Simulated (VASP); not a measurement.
Runs of VASP 6.6.1 on NC5H5. The cell holds a molecule in a box, 11 atoms: a = 14.830 Å, b = 15.330 Å, c = 15.830 Å, α = 90.00°, β = 90.00°, γ = 90.00°. 

```tsv
task	level	cell	atoms held fixed (from 0)	gap on the mesh (eV)	largest force (eV/Å)
single point	RPBE+D3(BJ)	as given	-	4.08	0.23
relaxation of the atoms	PBE+D3(BJ)	atoms relaxed	[0]	4.03	-
single point	RPBE	as given	-	4.08	(a)
single point	PBE	as given	-	4.03	0.02
```

Alike in all rows: potentials or basis VASP PAW PBE potentials, release 64 (N, C, H); no spin polarisation; k mesh 1 × 1 × 1; cutoff (eV) 400; smearing gaussian 0.01 eV.

Estimate the missing entries.

(a) 0.37.

Caveats: the PAW data sets were made with another functional, which shifts forces and pressure a little (some runs).

Timing: 4 timed runs behind this (inputs of 11 atoms) took 50 s to 6.2 min of wall time each, on 4 MPI ranks of Intel Xeon Platinum 8488C (Sapphire Rapids). The hosts were shared with other jobs, which can slow a run.
